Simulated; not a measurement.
## Single run: BaGeHBr

Input:

```yaml
crystal:
  lattice:
    - [2.327776, 4.031821, 0.0]
    - [-2.327776, 4.031821, 0.0]
    - [0.0, 0.0, 5.605535]
  atoms:
    - { symbol: Br, position: [0.6667, 0.6666, 0.5506] }
    - { symbol: Ba, position: [0.0, 0.0, 0.0] }
    - { symbol: Ge, position: [0.3333, 0.3334, 0.4463] }
    - { symbol: H, position: [0.6667, 0.6666, 0.883] }
  symmetry: { detect: false }
kpoints:
  mp_grid: { grid: [5, 5, 3], shift: [0, 0, 0] }
magnetization:
  spin_polarized: false
scf:
  occupations: { method: cold, width: 0.0186 }
hamiltonian:
  pseudopotentials: { kind: paw }
  xc: r2scan
basis:
  ecutwfc: 500
output:
  forces: true
  stress: true
  eigenvalues: true
```

The command:

```bash
dft run input.yaml --threads 1 --pin off --max-ram 2560MiB --backend cpu --events-out ev --progress --plain --runs-dir out
```

Origin of the cell: a known structure type with other elements, at an estimated volume, so it need not be a known compound.

Output (shortened):

```
SCF iter   1: F=—  HF=-13075.849099 eV  Δρ=7.54e-3  dr2=9.50e-2  dr2_τ=5.83e-3
SCF iter   2: F=—  HF=-13075.887700 eV  S|Δr|=    0.00e0  Δρ=4.10e-3  dr2=2.97e-2  dr2_τ=2.77e-4  defer=1
SCF iter   3: F=—  HF=-13075.885655 eV  S|Δr|=    0.00e0  Δρ=1.57e-3  dr2=3.46e-3  dr2_τ=9.65e-5  defer=1
SCF iter   4: F=—  HF=-13075.884442 eV  S|Δr|=    0.00e0  Δρ=5.65e-4  dr2=4.21e-4  dr2_τ=6.95e-6  defer=1
SCF iter   5: F=—  HF=-13075.884512 eV  S|Δr|=    0.00e0  Δρ=1.42e-4  dr2=3.76e-5  dr2_τ=6.24e-7  defer=1
SCF iter   6: F=—  HF=-13075.884515 eV  S|Δr|=    0.00e0  Δρ=4.57e-5  dr2=2.84e-6  dr2_τ=6.47e-8  defer=1
SCF iter   7: F=—  HF=-13075.884515 eV  S|Δr|=    0.00e0  Δρ=1.06e-5  dr2=1.96e-7  dr2_τ=1.27e-8  defer=1
SCF iter   8: F=-13075.884515 eV  HF=-13075.884515 eV  S|Δr|=    0.00e0  Δρ=2.85e-6  dr2=1.28e-8  dr2_τ=1.09e-9
SCF 1 converged in 8 iterations: F = -13075.884515 eV  dr2 = 1.28e-8
SCF converged after 8 iterations
Stability not checked: this state was not tested for a lower state beside it, because cold or Methfessel-Paxton smearing, or corrected tetrahedra, fill the levels in a way that the test cannot read (fill_not_monotonic; […]
Free energy (F): -13075.884515 eV
Harris-Foulkes:  -13075.884515 eV  (|F-HF|=9.13e-10)
Internal energy: -13075.884214 eV  (E = F + TS)
E sigma→0 (E₀):  -13075.884415 eV
Entropy (-TS):   -0.000302 eV (-0.075 meV/atom)
Fermi energy:    7.177545 eV
--- Per-component energies (eV) ---
  E_band       = -262.052916
  E_kinetic    = 424.661374
  E_local      = -3315.304647  (includes V_loc(G=0)·N_el)
  E_nonlocal   = 543.293481
  E_hartree    = 1385.881778
  E_xc         = -484.100973
  E_vxc        = -340.303150  (∫ρ·V_xc dr)
  E_paw        = -9551.965794  (= ΣΔE_a)
  E_vpaw       = -363.586435  (= ΣTr[D̂ρ^β])
  E_aug_tail   = -0.000397  (compensation charges beyond the density's cutoff)
  E_vtau       = 17.423647  (kinetic-family band-sum trace: ∫τ·v_τ [+ j·A + Jᵃ·Aᵃ] dr)
  E_ewald      = -2077.175492
  E_core_change = -1.173544  (= ΣΔE_core)
  E_smearing   = -0.000302  (= −TS)
  Σ components = -13075.884515   (vs F -13075.884515, Δ=0.00e0)
--- Forces (eV/Å), atoms counted from 1 ---
  atom   1  Br     0.007244    -0.004202    -2.611992
  atom   2  Ba     0.000952    -0.000552    -0.135596
  atom   3  Ge    -0.007948     0.004611    -0.139157
  atom   4  H     -0.000248     0.000143     2.886801
  max |Σ_I F_I| component: 5.58e-5 eV/Å
--- Stress (GPa, compression-positive) ---
       -0.303661      -0.011284       0.004369
       -0.011284      -0.316740      -0.002526
        0.004369      -0.002526       8.263413
  P = ⅓ Tr σ = 2.5477 GPa (25.477 kbar)
```

Caveats: the k mesh is coarse if the cell is a metal.

The run took 15 s on 1 thread of Intel(R) Xeon(R) 6975P-C (Granite Rapids) (shared host), peak memory 0.62 GiB, from the program's own first density.
